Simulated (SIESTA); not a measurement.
Input of a SIESTA 5.4.2 run:

The input HgSe.fdf:

```
SystemName                      HgSe
SystemLabel                     HgSe
NumberOfSpecies                 2
NumberOfAtoms                   2
%block ChemicalSpeciesLabel
  1  80 Hg
  2  34 Se
%endblock ChemicalSpeciesLabel

LatticeConstant                 4.0475116700 Ang
%block LatticeParameters
  1.0000000000 1.0000000000 0.9981222858 119.8904200300 119.8904200296 59.8141330500
%endblock LatticeParameters
AtomicCoordinatesFormat         Fractional
%block AtomicCoordinatesAndAtomicSpecies
     0.7482790000     0.7482790000     0.7473660000  1  Hg
     0.2512150000     0.2512150000     0.2524850000  2  Se
%endblock AtomicCoordinatesAndAtomicSpecies

%block kgrid.MonkhorstPack
    7   0   0  0.0
    0   7   0  0.0
    0   0   4  0.0
%endblock kgrid.MonkhorstPack
XC.Functional                   GGA
XC.Authors                      BLYP
PAO.BasisSize                   SZP
PAO.EnergyShift                 0.002 Ry
Mesh.Cutoff                     1200 Ry
OccupationFunction              FD
ElectronicTemperature           0.05 eV
MaxSCFIterations                120
SCF.MustConverge                false
SCF.Mixer.Method                Pulay
SCF.Mixer.Weight                0.25
SCF.Mixer.History               8
SCF.DM.Tolerance                1.0e-05
SCF.H.Tolerance                 1.0e-04 eV
WriteForces                     true
Charge.Mulliken                 end
MD.TypeOfRun                    FC
FC.First                        1
FC.Last                         2
FC.Displacement                 0.04 Bohr
```

The input vibra.fdf:

```
SystemLabel                     HgSe
NumberOfAtoms                   2
LatticeConstant                 1.0 Ang
%block LatticeVectors
     4.0475116700     0.0000000000     0.0000000000
     2.0351161567     3.4986644520     0.0000000000
    -2.0132608015    -1.1580067365     3.3055539746
%endblock LatticeVectors
AtomicCoordinatesFormat         NotScaledCartesianAng
%block AtomicCoordinatesAndAtomicSpecies
     3.0468599954     1.7525222748     2.4704586518 1 200.5920
     1.0197291960     0.5865376594     0.8346027953 2 78.9710
%endblock AtomicCoordinatesAndAtomicSpecies
SuperCell_1                     0
SuperCell_2                     0
SuperCell_3                     0
AtomicDispl                     0.04 Bohr
BandLinesScale                  ReciprocalLatticeVectors
%block BandLines
  1  0.0 0.0 0.0  \Gamma
%endblock BandLines
```

Potentials or basis: PseudoDojo 0.4 standard (PBE files), SZP (energy shift 0.002 Ry).

Command:

```console
$ siesta HgSe.fdf > HgSe.out 2>&1
$ vibra < vibra.fdf > vibra.out
```

(1) What does it give for the highest phonon frequency at Γ, LO-TO splitting left out?

(2) What does it give for the largest force?

Answers

(1) 107 cm⁻¹.

(2) 0.042 eV/Å.

Caveat: the k mesh is coarse (spacing up to 0.48 Å⁻¹), so the values aren't converged; the potentials were made for another functional, which shifts forces and pressure.

Cost: the BLYP phonon run behind this needed 5.6 min on one thread of AMD EPYC 7B13 (Zen 3). The host was shared with other jobs.
